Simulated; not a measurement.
Structures of Be₂Re: which is lowest?

Plane-wave DFT with scalar-relativistic PAW potentials, cutoff 420 eV, Γ-centred meshes chosen by cell and gap, Gaussian smearing with energies taken to zero width. Every cell was relaxed (cell and atoms) in a run of its own, within the symmetry of its start. Functional: PBE.

Relaxed structures (starts from databases or built by putting these elements on another compound's sites):
A. R-3m, 3 atoms in the computed cell, a = 2.660 Å, c = 16.948 Å; sites (symmetry × multiplicity) Be 3m × 6, Re -3m × 3; start: built
B. P6/mmm, 3 atoms in the computed cell, a = 3.711 Å, c = 2.606 Å; sites (symmetry × multiplicity) Be -6m2 × 2, Re 6/mmm × 1; start: built
C. I4/mmm, 3 atoms in the computed cell, a = 2.746 Å, c = 8.303 Å; sites (symmetry × multiplicity) Be 4mm × 4, Re 4/mmm × 2; start: built

Task: Rank them by energy. Could pressure change the order?

Result:
| structure | group | E − E(lowest) (meV/atom) | V (Å³/atom) | gap on mesh (eV) |
| --- | --- | --- | --- | --- |
| B | P6/mmm | 0.0 | 10.36 | 0.00 |
| C | I4/mmm | 181 | 10.43 | 0.00 |
| A | R-3m | 286 | 11.54 | 0.00 |

B is lowest, 181 meV/atom under C. The lowest is also the densest of these, so pressure wouldn't bring one of the others in at first order. Other structures may lie lower than all of these, and vibrations aren't counted.

Spin-orbit coupling is left out, which matters for the bands of heavy elements.

Timing: 3 timed runs behind this (PBE cell relaxation; inputs of 3 atoms) took 33 s to 3.2 min of wall time each, on one thread of Arm Neoverse V1. Launch command: `dft run input.yaml --threads 1 --pin off --max-ram 2560MiB --backend cpu --events-out ev --progress --plain --runs-dir out`. The hosts were shared, so the times are rough. The program was a development build.
